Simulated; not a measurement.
# Gd2SO2 (Ce2O2S type): response to moved atoms and strain, part 2 of 2

Aim: move atoms of Gd2SO2 (Ce2O2S type) or strain its cell, and read the forces, the stress and the rise in energy.

DFT PBE with spin–orbit coupling, plane waves, PAW.

## Step 3: Strain e3 = +0.01, atoms carried along

input.yaml

```yaml
crystal:
  lattice:
    - [3.8669580689, 0.0, 0.0]
    - [-1.9334790345, 3.348883923, 0.0]
    - [0.0, 0.0, 6.757353881]
  atoms:
    - { symbol: Gd, position: [0.3333333333, 0.6666666667, 0.2812667689], spin: 7.26, spin_axis: [0.0, 0.0, 1.0] }
    - { symbol: Gd, position: [0.6666666667, 0.3333333333, 0.7187332311], spin: 7.26, spin_axis: [0.0, 0.0, 1.0] }
    - { symbol: O, position: [0.3333333333, 0.6666666667, 0.6292934404] }
    - { symbol: O, position: [0.6666666667, 0.3333333333, 0.3707065596] }
    - { symbol: S, position: [0.0, 0.0, 0.0] }
basis:
  ecutwfc: 420
  ecutrho_ratio: 4
kpoints:
  mp_grid: { grid: [8, 8, 4] }
hamiltonian:
  xc: pbe
scf:
  occupations: { method: gaussian, width: 0.05 }
output:
  forces: true
  stress: true
  eigenvalues: true
  populations: true
  hubbard: { sites: [{ species: Gd, l: f }] }
magnetization:
  noncollinear: true
  spin_orbit: true
```

The run is started by

```
> dft run input.yaml --threads 4 --pin off --max-ram 8192MiB --backend cpu --events-out ev --progress --plain --runs-dir out
```

The log of the run:

```text
Warning: output.stress: scf.convergence.dr2_threshold = 1e-7 eV (the SCF's general default) is looser than the 5e-10 eV advised for a printed stress (1e-10 eV for each atom of the cell: 5). What an SCF threshold leaves in a stress goes as its square root, and in the free energy as the threshold itself, and one threshold admits the most on a small cell: of the crystals measured, under no hybrid functional and no lock of the moments, on runs that ended without the residual-converged pass, on stresses that held no estimate of that error, the worst erred by over 100 MPa in a component at 1e-7 eV an atom and by under 5 at 1e-10. Set scf.convergence.dr2_threshold to 5e-10 eV or tighter. The threshold is an SCF's pass mark: one that does not reach it within its budget of iterations ends unconverged, or closes short of it on a stop that the run arms, and scf.convergence.dr2_threshold's page says what that costs each kind of run
Warning: RAYON_NUM_THREADS=4 ignored (pool sized by the plan → 4); use --threads N
Gd: projections on atomic orbitals take those of the free atom [Kr 4d10] 4f7 5s2 5p6 5d1 6s2, of charge +0.00 (hamiltonian.pseudopotentials.projection_atoms); the dataset's partial waves leave at most 3.2e-4 of an orbital's norm unspanned inside its sphere
band count auto-derived: 78, from the close of a first SCF at 66 (N_el = 54.0; filled up to band 54; 66 by the electrons, moments and atoms)
Engine: dft, x86_64-unknown-linux-gnu
Pseudopotentials: kind: paw_fr
Pseudopotential: Gd, paw_fr, valence charge 18, recommended cutoff 420 eV (normal), Gd.paw#standard-fr
Pseudopotential: O, paw_fr, valence charge 6, recommended cutoff 420 eV (normal), O.paw#standard-fr
Pseudopotential: S, paw_fr, valence charge 6, recommended cutoff 420 eV (normal), S.paw#standard-fr
Functional definition: PBE
  parameter kappa = 0.804
  parameter beta = 0.06672455060314922
  exchange = pbe_x(kappa = kappa, mu = beta*pi^2/3)
  correlation = pbe_c(beta = beta)
Crystal: 5 atoms, lattice volume = 87.508 Å³
Basis set: ecut = 420 eV, 1727 PW (Γ), exchange–correlation on 54×54×96 points (8 copies of the dense FFT grid, shifted against one another)
Bands: 66, of which v1, the nominal top of the filled ones, is band 54 counted from 1 (53 counted from 0)
Symmetry: 6 space group operations + 6 with time reversal
Magnetic group: BNS 164.89 (UNI 1319), of the structure as read, at distance tolerance 4.4e-5 Å
k-points: 35 of 256 (time reversal used)
Projection manifold: j_resolved (fully-relativistic pseudo-atomic orbitals)
Non-local potential: Gd, projectors of the file, l = 0: 3, l = 1: 4, l = 2: 4, l = 3: 6
Non-local potential: O, projectors of the file, l = 0: 2, l = 1: 4, l = 2: 2
Non-local potential: S, projectors of the file, l = 0: 2, l = 1: 4, l = 2: 4
PAW form: soft (Blöchl's): semilocal exchange-correlation on the pseudo side does not see the compensation charge
PAW one-centre angular grid: Gd, 590 points (default); XC on 64 Gauss nodes
PAW one-centre angular grid: O, 110 points (default); XC on 64 Gauss nodes
PAW one-centre angular grid: S, 110 points (default); XC on 64 Gauss nodes
Initial density: superposition of atomic densities (chi_scale 0.1, normalization cell, long waves kept (reshape's long-wave potential 0.29 eV rms))
Starting moments: Σ|m| = 14.52 μB on 2 of 5 sites
Initial wavefunctions: pseudopotential atomic-orbital guess
Functional: x = pbe(κ = 0.804, μ = 0.2195149727645171), c = pbe(β = 0.06672455060314922)
SCF iter   1: F=—  HF=-20727.413018 eV  |F-HF|=—  |Δ(HF+E_count)|=         —  Δρ=3.93e-1  dr2=1.15e1  dr2_m=3.10e1  ethr=3.10e-3  |M|=1.38e1 ∫|m|=1.38e1 μB  |m|>n=0.0e0 m-floor=0.0e0 τ_xc=7.7e-15 mc-row=0.0e0  β_m=1.00  ⟨swp⟩=6.6  Hψ=10498  notcnv=0
preconditioner: auto → Resta (q_TF=auto, 2.517 Å⁻¹)  ε∞=11.3  [insulator: Δε(μ)=0.096 eV  Ē_g=8.762 eV  σ=0.050 eV  W_gap=0.64  n_scr=22 (ndim 8)  ℏωp=28.1 eV  f_vac=0.000  D(μ)=0.15/eV (n_scr^D=0)  ε∞_Penn≈11.3]
spin=Noncollinear: Resta preconditioning applied to the charge; magnetization (m_x, m_y, m_z) channels mix plain (no charge-response kernel on spin).
SCF iter   2: F=—  HF=-20722.380972 eV  |F-HF|=—  |Δ(HF+E_count)|=    5.03e0  Δρ=7.17e-2  dr2=2.18e0  dr2_m=1.03e0  ethr=3.10e-3  |M|=1.38e1 ∫|m|=1.38e1 μB  |m|>n=0.0e0 m-floor=0.0e0 τ_xc=1.6e-3 mc-row=0.0e0  β_m=1.00  ⟨swp⟩=4.0  Hψ=6321  notcnv=0  defer=63
SCF iter   3: F=—  HF=-20725.873006 eV  |F-HF|=—  |Δ(HF+E_count)|=    3.49e0  Δρ=2.61e-2  dr2=1.19e0  dr2_m=1.14e-2  ethr=3.10e-3  |M|=1.38e1 ∫|m|=1.38e1 μB  |m|>n=0.0e0 m-floor=0.0e0 τ_xc=1.7e-3 mc-row=0.0e0  β_m=1.00  ⟨swp⟩=2.9  Hψ=4836  notcnv=0  defer=155
SCF iter   4: F=—  HF=-20729.180633 eV  |F-HF|=—  |Δ(HF+E_count)|=    3.31e0  Δρ=9.76e-3  dr2=2.03e-1  dr2_m=2.08e-3  ethr=2.21e-3  |M|=1.39e1 ∫|m|=1.39e1 μB  |m|>n=0.0e0 m-floor=0.0e0 τ_xc=1.8e-3 mc-row=0.0e0  β_m=1.00  ⟨swp⟩=3.5  Hψ=4766  notcnv=0  defer=159
SCF iter   5: F=—  HF=-20730.831926 eV  |F-HF|=—  |Δ(HF+E_count)|=    1.65e0  Δρ=8.22e-3  dr2=6.21e-2  dr2_m=3.42e-3  ethr=3.76e-4  |M|=1.39e1 ∫|m|=1.39e1 μB  |m|>n=0.0e0 m-floor=0.0e0 τ_xc=1.6e-3 mc-row=0.0e0  β_m=1.00  ⟨swp⟩=4.2  Hψ=5208  notcnv=0  defer=190
SCF iter   6: F=—  HF=-20731.584470 eV  |F-HF|=—  |Δ(HF+E_count)|=   7.53e-1  Δρ=3.36e-3  dr2=1.20e-2  dr2_m=3.19e-4  ethr=1.15e-4  |M|=1.39e1 ∫|m|=1.39e1 μB  |m|>n=0.0e0 m-floor=0.0e0 τ_xc=1.4e-3 mc-row=0.0e0  β_m=1.00  ⟨swp⟩=3.9  Hψ=4678  notcnv=0  defer=190
SCF iter   7: F=—  HF=-20731.988297 eV  |F-HF|=—  |Δ(HF+E_count)|=   4.04e-1  Δρ=2.75e-3  dr2=5.34e-3  dr2_m=1.24e-4  ethr=2.21e-5  |M|=1.39e1 ∫|m|=1.39e1 μB  |m|>n=0.0e0 m-floor=0.0e0 τ_xc=1.3e-3 mc-row=0.0e0  β_m=0.30  ⟨swp⟩=2.0  Hψ=4241  notcnv=0  defer=190
Mixer restart at iter 7: flushing history
spin-set hold released at iteration 7 (site moments contracting): the magnetisation degrees of freedom join the quasi-Newton model from the next iteration; the mixer history was flushed
SCF iter   8: F=—  HF=-20732.184034 eV  |F-HF|=—  |Δ(HF+E_count)|=   1.96e-1  Δρ=1.90e-3  dr2=2.67e-3  dr2_m=1.23e-4  ethr=9.88e-6  |M|=1.39e1 ∫|m|=1.39e1 μB  |m|>n=0.0e0 m-floor=0.0e0 τ_xc=1.2e-3 mc-row=0.0e0  β_m=0.65  ⟨swp⟩=2.3  Hψ=4703  notcnv=0  defer=195
SCF iter   9: F=—  HF=-20732.381836 eV  |F-HF|=—  |Δ(HF+E_count)|=   1.98e-1  Δρ=1.09e-3  dr2=1.09e-3  dr2_m=7.12e-5  ethr=4.95e-6  |M|=1.39e1 ∫|m|=1.39e1 μB  |m|>n=0.0e0 m-floor=0.0e0 τ_xc=9.3e-4 mc-row=0.0e0  β_m=0.67  ⟨swp⟩=3.9  Hψ=4586  notcnv=0  defer=195
SCF iter  10: F=—  HF=-20732.381871 eV  |F-HF|=—  |Δ(HF+E_count)|=   3.44e-5  Δρ=6.86e-4  dr2=5.05e-4  dr2_m=1.67e-5  ethr=2.01e-6  |M|=1.39e1 ∫|m|=1.39e1 μB  |m|>n=0.0e0 m-floor=0.0e0 τ_xc=9.2e-4 mc-row=0.0e0  β_m=0.65  ⟨swp⟩=2.0  Hψ=3735  notcnv=0  defer=195
SCF iter  11: F=—  HF=-20732.381858 eV  |F-HF|=—  |Δ(HF+E_count)|=   1.29e-5  Δρ=2.47e-4  dr2=1.27e-4  dr2_m=3.19e-6  ethr=9.35e-7  |M|=1.39e1 ∫|m|=1.39e1 μB  |m|>n=0.0e0 m-floor=0.0e0 τ_xc=9.2e-4 mc-row=0.0e0  β_m=0.83  ⟨swp⟩=2.0  Hψ=3682  notcnv=0  defer=195
SCF iter  12: F=—  HF=-20732.381907 eV  |F-HF|=—  |Δ(HF+E_count)|=   4.94e-5  Δρ=1.61e-4  dr2=4.87e-5  dr2_m=6.91e-7  ethr=2.36e-7  |M|=1.39e1 ∫|m|=1.39e1 μB  |m|>n=0.0e0 m-floor=0.0e0 τ_xc=9.1e-4 mc-row=0.0e0  β_m=0.78  ⟨swp⟩=2.0  Hψ=3212  notcnv=0  defer=195
SCF iter  13: F=—  HF=-20732.381881 eV  |F-HF|=—  |Δ(HF+E_count)|=   2.65e-5  Δρ=7.62e-5  dr2=1.34e-5  dr2_m=2.36e-8  ethr=9.02e-8  |M|=1.39e1 ∫|m|=1.39e1 μB  |m|>n=0.0e0 m-floor=0.0e0 τ_xc=9.1e-4 mc-row=0.0e0  β_m=0.86  ⟨swp⟩=2.0  Hψ=3879  notcnv=0  defer=195
SCF iter  14: F=—  HF=-20732.381884 eV  |F-HF|=—  |Δ(HF+E_count)|=   2.85e-6  Δρ=1.86e-5  dr2=8.35e-7  dr2_m=7.87e-9  ethr=2.48e-8  |M|=1.39e1 ∫|m|=1.39e1 μB  |m|>n=0.0e0 m-floor=0.0e0 τ_xc=9.1e-4 mc-row=0.0e0  β_m=0.92  ⟨swp⟩=2.0  Hψ=3561  notcnv=0  defer=195
SCF iter  15: F=-20732.381884 eV  HF=-20732.381884 eV  |F-HF|=4.13e-9  |Δ(HF+E_count)|=   1.47e-7  Δρ=7.53e-6  dr2=6.59e-8  dr2_m=1.93e-9  ethr=1.85e-10  |M|=1.39e1 ∫|m|=1.39e1 μB  |m|>n=0.0e0 m-floor=0.0e0 τ_xc=9.1e-4 mc-row=0.0e0  ⟨swp⟩=15.0  Hψ=16976  notcnv=0
SCF 1, on 66 bands, converged in 15 iterations: F = -20732.381884 eV; the run's SCF on all bands comes behind
The result of the SCF on 66 bands, without a stress, told ahead of the SCF on all bands, whose result is the run's:
SCF converged after 15 iterations
Magnetization: |M| = 13.8972 μB,  M = (+0.0000, +0.0000, +13.8972) μB
Absolute magnetization: 13.9060 μB (∫|m|, with the PAW one-centre terms)
  site 0: m = (+0.0000, +0.0000, +6.7467) μB, |m| = 6.7467 μB  (R = 0.95 Å)
  site 1: m = (+0.0000, +0.0000, +6.7467) μB, |m| = 6.7467 μB  (R = 0.95 Å)
  site 2: m = (+0.0000, -0.0000, +0.0048) μB, |m| = 0.0048 μB  (R = 0.95 Å)
  site 3: m = (+0.0000, -0.0000, +0.0048) μB, |m| = 0.0048 μB  (R = 0.95 Å)
  site 4: m = (+0.0000, +0.0000, +0.0056) μB, |m| = 0.0056 μB  (R = 1.21 Å)
Free energy (F): -20732.381884 eV
Harris-Foulkes:  -20732.381884 eV  (|F-HF|=4.13e-9)
Internal energy: -20732.381884 eV  (E = F + TS)
E sigma→0 (E₀):  -20732.381884 eV
Fermi energy:    11.699743 eV
--- Per-component energies (eV) ---
  E_band       = 4.857533
  E_kinetic    = 1266.269474
  E_local      = -5137.824842  (includes V_loc(G=0)·N_el)
  E_nonlocal   = 699.938240
  E_hartree    = 2123.301253
  E_xc         = -715.091246
  E_vxc        = -786.816797  (∫ρ·V_xc dr)
  E_paw        = -13833.824925  (= ΣΔE_a)
  E_vpaw       = -283.312573  (= ΣTr[D̂ρ^β])
  E_aug_tail   = 0.004877  (compensation charges beyond the density's cutoff)
  E_ewald      = -5135.154715
  E_smearing   = -0.000000  (= −TS)
  E_closure    = 0.000000  (closes the sum)
  Σ components = -20732.381884   (vs F -20732.381884, Δ=0.00e0)
--- Forces (eV/Å), atoms counted from 1 ---
  atom   1  Gd    -0.00000000     0.00000000     0.05807376
  atom   2  Gd     0.00000000    -0.00000000    -0.05807376
  atom   3  O     -0.00000000    -0.00000000    -0.02360420
  atom   4  O      0.00000000     0.00000000     0.02360420
  atom   5  S     -0.00000000     0.00000000    -0.00000000
  max |Σ_I F_I| component: 1.92e-17 eV/Å
--- Band table (eV; the first three rows and the last of 35) ---
  k-point 0: bands = ["-32.5908", "-32.5582", "-29.5824", "-29.5367", "-12.5839", "-12.4657", "-12.0894", "-11.7390", "-8.7150", "-8.6334", "-8.3495", "-8.2561", "-7.6271", "-7.0261", "-6.6288", "-6.5216", "-5.9628", "-5.9229", "-5.7223", "-5.2811", "-0.3732", "-0.2430", "7.0979", "7.1039", "7.1371", "7.1656", "7.2942", "7.3449", "7.4321", "7.4894", "7.5512", "7.5994", "7.6525", "7.7550", "7.7623", "7.7712", "7.8167", "7.8650", "7.9544", "7.9708", "8.0029", "8.0948", "8.2288", "8.3179", "8.3274", "8.3334", "8.3870", "8.5504", "10.0763", "10.2892", "10.3910", "10.4346", "10.6132", "10.6648", "12.6323", "12.9497", "13.0285", "13.0583", "13.1353", "13.1958", "13.2302", "13.2543", "13.3326", "13.3532", "13.3851", "13.4125"]
[... 3 lines left out ...]
Bands: 78, of which v1, the nominal top of the filled ones, is band 54 counted from 1 (53 counted from 0)
Projection manifold: j_resolved (fully-relativistic pseudo-atomic orbitals)
Initial density: handed on by an earlier stage of this run
Starting moments: Σ|m| = 14.52 μB on 2 of 5 sites; this step starts from the density that it was given
iter 1 solved again at ethr=1.01e-7 eV; its pass at ethr=3.10e-3 eV (dr2=5.43e-5 eV) is discarded
SCF iter   1: F=—  HF=-20732.381884 eV  |F-HF|=—  |Δ(HF+E_count)|=         —  Δρ=7.39e-6  dr2=6.38e-8  dr2_m=2.00e-9  ethr=1.01e-7  |M|=1.39e1 ∫|m|=1.39e1 μB  |m|>n=0.0e0 m-floor=0.0e0 τ_xc=9.1e-4 mc-row=0.0e0  β_m=0.30  ⟨swp⟩=3.9  Hψ=20656  notcnv=0
preconditioner: auto → Resta (q_TF=auto, 2.517 Å⁻¹)  ε∞=6.7  [insulator: Δε(μ)=1.865 eV  Ē_g=11.735 eV  σ=0.050 eV  W_gap=1.00  n_scr=22 (ndim 8)  ℏωp=28.1 eV  f_vac=0.026  D(μ)=0.00/eV (n_scr^D=0)  ε∞_Penn≈6.7]
spin=Noncollinear: Resta preconditioning applied to the charge; magnetization (m_x, m_y, m_z) channels mix plain (no charge-response kernel on spin).
SCF iter   2: F=-20732.381884 eV  HF=-20732.381884 eV  |F-HF|=2.34e-9  |Δ(HF+E_count)|=   1.61e-7  Δρ=5.56e-6  dr2=4.04e-8  dr2_m=9.45e-10  ethr=1.18e-10  |M|=1.39e1 ∫|m|=1.39e1 μB  |m|>n=0.0e0 m-floor=0.0e0 τ_xc=9.1e-4 mc-row=0.0e0  ⟨swp⟩=10.2  Hψ=13318  notcnv=0
SCF 2 converged in 2 iterations: F = -20732.381884 eV  dr2 = 4.04e-8
SCF converged after 17 iterations (15 of them on 66 bands)
Magnetization: |M| = 13.8972 μB,  M = (+0.0000, +0.0000, +13.8972) μB
Absolute magnetization: 13.9060 μB (∫|m|, with the PAW one-centre terms)
  site 0: m = (+0.0000, +0.0000, +6.7467) μB, |m| = 6.7467 μB  (R = 0.95 Å)
  site 1: m = (+0.0000, +0.0000, +6.7467) μB, |m| = 6.7467 μB  (R = 0.95 Å)
  site 2: m = (+0.0000, +0.0000, +0.0048) μB, |m| = 0.0048 μB  (R = 0.95 Å)
  site 3: m = (+0.0000, -0.0000, +0.0048) μB, |m| = 0.0048 μB  (R = 0.95 Å)
  site 4: m = (+0.0000, +0.0000, +0.0056) μB, |m| = 0.0056 μB  (R = 1.21 Å)
Free energy (F): -20732.381884 eV
Harris-Foulkes:  -20732.381884 eV  (|F-HF|=2.34e-9)
Internal energy: -20732.381884 eV  (E = F + TS)
E sigma→0 (E₀):  -20732.381884 eV
Fermi energy:    11.699783 eV
--- Per-component energies (eV) ---
  E_band       = 4.859574
  E_kinetic    = 1266.268788
  E_local      = -5137.821708  (includes V_loc(G=0)·N_el)
  E_nonlocal   = 699.937648
  E_hartree    = 2123.299074
  E_xc         = -715.091153
  E_vxc        = -786.816699  (∫ρ·V_xc dr)
  E_paw        = -13833.824695  (= ΣΔE_a)
  E_vpaw       = -283.310812  (= ΣTr[D̂ρ^β])
  E_aug_tail   = 0.004877  (compensation charges beyond the density's cutoff)
  E_ewald      = -5135.154715
  E_smearing   = -0.000000  (= −TS)
  E_closure    = -0.000000  (closes the sum)
  Σ components = -20732.381884   (vs F -20732.381884, Δ=0.00e0)
--- Forces (eV/Å), atoms counted from 1 ---
  atom   1  Gd    -0.00000000     0.00000000     0.05804092
  atom   2  Gd     0.00000000    -0.00000000    -0.05804092
  atom   3  O     -0.00000000     0.00000000    -0.02360769
  atom   4  O      0.00000000     0.00000000     0.02360769
  atom   5  S     -0.00000000     0.00000000    -0.00000000
  max |Σ_I F_I| component: 3.66e-17 eV/Å
--- Stress (GPa, compression-positive) ---
       -0.789151      -0.000000       0.000000
        0.000000      -0.789151       0.000000
        0.000000       0.000000      -1.873692
  P = ⅓ Tr σ = -1.1507 GPa (-11.507 kbar)
--- Band table (eV; the first three rows and the last of 35) ---
  k-point 0: bands = ["-32.5908", "-32.5582", "-29.5823", "-29.5367", "-12.5839", "-12.4657", "-12.0894", "-11.7390", "-8.7150", "-8.6334", "-8.3495", "-8.2561", "-7.6271", "-7.0261", "-6.6288", "-6.5216", "-5.9627", "-5.9228", "-5.7223", "-5.2811", "-0.3732", "-0.2430", "7.0980", "7.1040", "7.1372", "7.1657", "7.2942", "7.3449", "7.4322", "7.4894", "7.5512", "7.5994", "7.6525", "7.7550", "7.7623", "7.7712", "7.8167", "7.8651", "7.9545", "7.9709", "8.0030", "8.0949", "8.2289", "8.3180", "8.3274", "8.3334", "8.3870", "8.5504", "10.0764", "10.2892", "10.3910", "10.4347", "10.6132", "10.6649", "12.6323", "12.9498", "13.0285", "13.0584", "13.1354", "13.1959", "13.2303", "13.2544", "13.3327", "13.3532", "13.3852", "13.4126", "13.6194", "13.6374", "13.8736", "14.7084", "14.7656", "14.7903", "15.2349", "15.4976", "15.5042", "15.6293", "16.3051", "16.3995"]
[... 3 lines left out ...]
--- Löwdin populations: 5 sites ---
  site symbol       q [e]
     0     Gd     17.1245
     1     Gd     17.1245
     2      O      6.6048
     3      O      6.6048
     4      S      6.4395
  spilling = 0.001885 (of n_electrons = 54.000000)
--- Occupation matrices: 2 shells (Löwdin-built; ε = 2.00e-2, provisional) ---
  Gd0 f_4F: site group C3v (3m)
  Gd0 f_4F spinor Tr n = 7.1218  λ = 0.013 0.014 0.014 0.015 0.019 0.020 0.034 0.997 0.999 0.999 0.999 0.999 0.999 1.000  [7× z3 0.14 E1/2(0.71) | 7× x(x2-3y2) 0.14 E1/2(0.71)]
  Gd1 f_4F: site group C3v (3m)
  Gd1 f_4F spinor Tr n = 7.1218  λ = 0.013 0.014 0.014 0.015 0.019 0.020 0.034 0.997 0.999 0.999 0.999 0.999 0.999 1.000  [7× z3 0.14 E1/2(0.71) | 7× x(x2-3y2) 0.14 E1/2(0.71)]
  Tr n, λ and their labels are of the run-group-symmetrised matrices; stabiliser: 12 of 24 elements of G0×{1,Θ} (closed), max defect 7.3e-15 at τ = 4.2e-3
```

Run time: 49 s. Hardware: 4 threads of Intel Xeon Platinum 8259CL at 2.50GHz (Skylake/Cascade Lake), shared host; peak memory 1.2 GiB.

In short: volume 17.502 Å³/atom, pressure -1.15 GPa, mesh gap 1.87 eV, moments in the atoms' spheres Gd 6.75 μB.

Forces on the atoms, as numbers:

```csv
atom,x (eV/Å),y (eV/Å),z (eV/Å)
Gd1,0.000,0.000,0.058
Gd2,0.000,0.000,-0.058
O3,0.000,0.000,-0.024
O4,0.000,0.000,0.024
```

## Step 4: Results

This closing draws on all 2 parts.

| change | change of free energy (meV/atom) | largest force (eV/Å) | largest change of stress (GPa) |
| --- | --- | --- | --- |
| atom 5 (S) moved 0.08 Å along x | 2.58 | 0.323 | 0.16 |
| strain e3 = +0.01, atoms carried along | 1.06 | 0.058 | 1.86 |

Moving atom 5 by 0.08 Å meets a restoring force of 0.323 eV/Å along the move, a force constant of about 4.0 eV/Å². The strain e3 = +0.01 changes that stress component by -1.86 GPa (compression positive), a ratio of 186 GPa; that is a secant over a finite strain with the atoms carried along, not the elastic constant. No change lowers the energy by more than 0.5 meV/atom; other distortions weren't tried. No U or exact exchange acts on the open f shell of Gd, so the gap holds for this level alone and is likely too small.
